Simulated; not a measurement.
**RbLuS$_{2}$ in the program, settings compared**

input.yaml:

```yaml
crystal:
  lattice:
    - [2.127707, 3.685296, 0.0]
    - [-2.127707, 3.685296, 0.0]
    - [0.0, -2.456861, 7.190625]
  atoms:
    - { symbol: Lu, position: [0.0, 0.0, 0.0] }
    - { symbol: S, position: [0.25716, 0.25716, 0.77148] }
    - { symbol: S, position: [0.74284, 0.74284, 0.22852] }
    - { symbol: Rb, position: [0.5, 0.5, 0.5] }
  symmetry: { tolerance: 0.0003 }
kpoints:
  mp_grid: { grid: [5, 5, 5], shift: [0, 0, 0] }
magnetization:
  spin_polarized: false
scf:
  occupations: { method: fermi_dirac }
hamiltonian:
  pseudopotentials: { kind: paw }
  xc: pbe
basis:
  ecutwfc: 420
output:
  forces: true
  stress: true
  eigenvalues: true
  write_density: true
  write_potential: true
  elf: true
  volumetric_format: npy
```

The command:

```bash
dft run input.yaml --threads 1 --pin off --max-ram 2560MiB --backend cpu --events-out ev --progress --plain --runs-dir out
```

Origin of the cell: a known structure type with other elements, at an estimated volume, so it need not be a known compound.

The smearing width isn't typed, so it takes its default of 0.1 eV.

Output of this run (shortened):

```
Warning: crystal.lattice misses the space group found at crystal.symmetry.tolerance 3.0e-4 in a digit that the deck types, which is why this is a warning: making the lattice exact moves one o […]
Pseudopotentials: kind: paw
Pseudopotential: Lu, paw, valence charge 25, recommended cutoff 420 eV (normal), Lu.paw
Pseudopotential: S, paw, valence charge 6, recommended cutoff 420 eV (normal), S.paw
Pseudopotential: Rb, paw, valence charge 9, recommended cutoff 420 eV (normal), Rb.paw
Functional definition: PBE
  exchange = pbe_x(kappa = kappa, mu = beta*pi^2/3)
  correlation = pbe_c(beta = beta)
Crystal: 4 atoms, lattice volume = 112.767 Å³
Basis set: ecut = 420 eV, 2209 PW (Γ), exchange–correlation on 60×60×108 points (8 copies of the dense FFT grid, shifted against one another)
Bands: 28, of which v1, the nominal top of the filled ones, is band 23 counted from 1 (22 counted from 0)
Symmetry: 12 space group operations
[… 8 lines left out …]
Initial density: superposition of atomic densities (neutral atoms: chi_scale 0, normalization atom), corrected by the library's trained network
Functional: x = pbe(κ = 0.804, μ = 0.219515), c = pbe(β = 0.066725)
SCF iter   1: F=—  HF=-19810.265369 eV  Δρ=7.99e-4  dr2=6.53e-4
SCF iter   2: F=—  HF=-19810.264822 eV  Δρ=8.87e-4  dr2=6.41e-4
SCF iter   3: F=—  HF=-19810.263089 eV  Δρ=3.77e-4  dr2=1.35e-4
SCF iter   4: F=—  HF=-19810.262971 eV  Δρ=1.28e-4  dr2=1.53e-5
SCF iter   5: F=—  HF=-19810.262972 eV  Δρ=5.04e-5  dr2=1.95e-6
SCF iter   6: F=—  HF=-19810.262973 eV  Δρ=2.28e-5  dr2=3.24e-7
SCF iter   7: F=—  HF=-19810.262971 eV  Δρ=9.13e-6  dr2=6.23e-8
SCF iter   8: F=-19810.262970 eV  HF=-19810.262970 eV  Δρ=1.35e-6  dr2=1.84e-9
SCF 1 converged in 8 iterations: F = -19810.262970 eV  dr2 = 1.84e-9
SCF converged after 8 iterations
Free energy (F): -19810.262970 eV
Harris-Foulkes:  -19810.262970 eV  (|F-HF|=4.51e-10)
Internal energy: -19810.262967 eV  (E = F + TS)
E sigma→0 (E₀):  -19810.262969 eV
Entropy (-TS):   -0.000003 eV (-0.001 meV/atom)
Fermi energy:    7.148670 eV
--- Per-component energies (eV) ---
  E_band       = -221.220587
  E_kinetic    = 817.649780
  E_local      = -9362.526182  (includes V_loc(G=0)·N_el)
  E_nonlocal   = 805.965412
  E_hartree    = 3888.426001
  E_xc         = -542.288358
  E_vxc        = -569.028769  (∫ρ·V_xc dr)
  E_paw        = -11191.085213  (= ΣΔE_a)
  E_vpaw       = 309.864704  (= ΣTr[D̂ρ^β])
  E_aug_tail   = 0.000037  (compensation charges beyond the density's cutoff)
  E_ewald      = -4226.404445
  E_smearing   = -0.000003  (= −TS)
  Σ components = -19810.262970   (vs F -19810.262970, Δ=0.00e0)
--- Forces (eV/Å), atoms counted from 1 ---
  atom   1  Lu     0.000000     0.000000     0.000000
  atom   2  S     -0.000000     0.000000     2.118313
  atom   3  S      0.000000    -0.000000    -2.118313
  atom   4  Rb    -0.000000    -0.000000     0.000000
  max |Σ_I F_I| component: 4.44e-16 eV/Å
--- Stress (GPa, compression-positive) ---
       -5.652990      -0.000000      -0.000000
       -0.000000      -5.652990       0.000001
        0.000000       0.000001      -2.379649
  P = ⅓ Tr σ = -4.5619 GPa (-45.619 kbar)
```

The same input was run again with these changes:

1. `kpoints.mp_grid.shift` [0, 0, 0] → [0.5, 0.5, 0.5]; `scf.convergence.dr2_threshold` default → 1.0e-08; `hamiltonian.pseudopotentials` { kind: paw } → { kind: nc }
2. `scf.initial_density.chi_scale` default → 0.1; `accuracy` default → low
3. `hamiltonian.xc` pbe → r2scan; `scf.mixing.preconditioner` default → kerker

```json
{"run": "base", "end": "converged", "SCF iterations": "8", "P (GPa)": "-4.56", "max force component (eV/Å)": "2.118", "moment (μB)": "–", "ΔE(σ→0) (meV/atom)": "0"}
{"run": "1", "end": "converged", "SCF iterations": "23", "P (GPa)": "-27.92", "max force component (eV/Å)": "1.942", "moment (μB)": "–", "ΔE(σ→0) (meV/atom)": "–"}
{"run": "2", "end": "converged", "SCF iterations": "10", "P (GPa)": "-4.56", "max force component (eV/Å)": "2.118", "moment (μB)": "–", "ΔE(σ→0) (meV/atom)": "0.00"}
{"run": "3", "end": "converged", "SCF iterations": "9", "P (GPa)": "-5.57", "max force component (eV/Å)": "2.281", "moment (μB)": "–", "ΔE(σ→0) (meV/atom)": "–"}
```

Energies are compared only where functional, datasets, charge and starting cell are the same.

Caveats of the base run: no spin-orbit coupling, though heavy elements are present.

Run 1: the cutoff lies below the datasets' advice; the k mesh is coarse if the cell is a metal; the k mesh keeps only part of the crystal's symmetry.
Run 3: the cutoff lies below the datasets' advice.

The base run took 5.2 s of wall time on 1 CPU thread(s) of a shared host, from the program's own first density.
